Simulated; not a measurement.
# InGaN2: the cell at several levels of theory

Cell and atoms of InGaN2, ordered on the wurtzite lattice (Pmn2_1) with 8 atoms a cell are relaxed in turn with PBE and r2SCAN. This is a trial cell built on a prototype, not taken from a measured structure, and it needn't be the compound's ground state.

Program: an electronic-structure code. PAW datasets, plane waves, zero pressure. Computed, not measured; no magnetism was allowed, and the structure may never have been made.

## 1. Starting point

This is the cell as the run starts from it, not yet at rest; its lengths are not the crystal's.

It is orthorhombic, Pmn2_1 (No. 31); a = 3.132 Å, b = 5.425 Å, c = 5.115 Å in the conventional setting, 10.86 Å³ an atom. Ga has 4 N at 1.92 Å; In has 4 N at 1.92 Å; N has 3 Ga at 1.92 Å and 1 In at 1.92 Å; N has 3 In at 1.92 Å and 1 Ga at 1.92 Å.

Coordinates:

```cif
data_structure
_symmetry_space_group_name_H-M 'P 1'
_symmetry_Int_Tables_number 1
_cell_length_a 3.1320
_cell_length_b 5.4248
_cell_length_c 5.1146
_cell_angle_alpha 90.000
_cell_angle_beta 90.000
_cell_angle_gamma 90.000
_cell_volume 86.90
loop_
_atom_site_label
_atom_site_type_symbol
_atom_site_fract_x
_atom_site_fract_y
_atom_site_fract_z
_atom_site_occupancy
Ga1 Ga 0.00000 0.08333 0.00000 1
In1 In 0.50000 0.58333 0.00000 1
Ga2 Ga 0.50000 0.91667 0.50000 1
In2 In 0.00000 0.41667 0.50000 1
N1 N 0.00000 0.08333 0.62500 1
N2 N 0.50000 0.58333 0.62500 1
N3 N 0.50000 0.91667 0.12500 1
N4 N 0.00000 0.41667 0.12500 1
```

## 2. Relaxation with PBE

The input, input.yaml:

```yaml
crystal:
  lattice:
    - [3.1319992348, 0.0, 0.0]
    - [0.0, 5.4247818039, 0.0]
    - [0.0, 0.0, 5.1145547504]
  atoms:
    - { symbol: Ga, position: [0.0, 0.0833333333, 0.0] }
    - { symbol: In, position: [0.5, 0.5833333333, 0.0] }
    - { symbol: Ga, position: [0.5, 0.9166666667, 0.5] }
    - { symbol: In, position: [0.0, 0.4166666667, 0.5] }
    - { symbol: "N", position: [0.0, 0.0833333333, 0.625] }
    - { symbol: "N", position: [0.5, 0.5833333333, 0.625] }
    - { symbol: "N", position: [0.5, 0.9166666667, 0.125] }
    - { symbol: "N", position: [0.0, 0.4166666667, 0.125] }
kpoints:
  mp_grid: { grid: [8, 4, 4] }
hamiltonian:
  xc: pbe
scf:
  occupations: { method: fermi_dirac, width: 0.02 }
relax:
  f_tol: 0.005
  cell: {}
```

On the command line:

```sh
$ dft run input.yaml --threads 4 --pin off --max-ram 6451MiB --backend cpu --events-out ev --progress --plain --runs-dir out
```

After this run come: Relaxing with r2SCAN.

**Question.** What will these runs give? Wanted: for each run, a; b; c; volume; space group; SCF geometries.

The runs gave:

```
 level  a (Å)  b (Å)  c (Å)  volume (Å³/atom)  space group  SCF geometries
   PBE  3.384  5.944  5.477            13.771       Pmn2_1              10
r2SCAN  3.348  5.892  5.409            13.337       Pmn2_1               6
```

What this shows: The first relaxation changed the volume by +26.8 % from the start. r2SCAN gives the smallest cell and PBE the largest; they differ by 3.3 % in volume, a mean of 1.1 % in length.

Wall time of the runs with 8 atoms in the input: PBE relaxation, 50 s; r2SCAN relaxation, 84 s. They ran on 4 threads of Arm Neoverse V1. This isn't a like-for-like benchmark. The hosts were shared, and the program was a development build.
